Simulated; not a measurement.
**How far is this BeH₂ from the hull?**

All numbers below come from an electronic-structure code, DFT PBE, scalar-relativistic, plane waves, PAW. All cells share a 420 eV cutoff and Γ-centred k meshes spaced at most about 0.3 Å⁻¹ (2π included). No spin polarisation.

Formation energies are uncorrected and refer to the elements' standard structures at the same level (H₂ as a molecule).

Temperature and zero-point effects are left out. With hydrogen, zero-point motion can shift formation energies by some tens of meV/atom.

The competitors are the elements and 1 reference phase of this chemical system (from databases or known types: BeH2), relaxed at the same level; other known phases may be missing.

The candidate was reached from: 4-connected net, bridging atoms on its edges, bridges bent.

```xyz
12
Lattice="4.2318 0.0000 0.0000 0.0000 5.2835 0.0000 -0.0073 0.0000 4.5954" Properties=species:S:1:pos:R:3 pbc="T T T"
Be    0.6056    0.6352    3.4803
Be    2.1159    4.3291    0.0000
Be    3.6188    0.6352    1.1152
Be    0.0000    2.7111    0.0000
H     1.8569    5.2078    3.4612
H     0.0000    0.0579    0.0000
H    -0.0037    0.1121    2.2977
H     0.6815    2.0568    3.4873
H     2.3675    5.2078    1.1342
H     1.0847    3.4647    0.5967
H     3.1397    3.4647    3.9987
H     3.5429    2.0568    1.1082
```

Question: Where does it stand against these competitors?

Answer: Not the lowest form: another structure of the same formula lies lower. Its formation energy is -0.009 eV/atom. The lowest competing phase at this composition is this:

```csv
phase,space group,source,share of atoms,ΔE_f (eV/atom)
BeH2,Ibam (No. 72),Materials Project,1.0000,-0.053
```

The candidate lies 44 meV/atom above this phase. The candidate matches no cell in the subsets of the Crystallography Open Database and the Materials Project at hand. Checks: unstable against strain, though with phonons real on a 2×1×2 q mesh, imaginary between its points (to 84i cm⁻¹, which can come from the interpolation). So it is a saddle point, neither stable nor metastable.
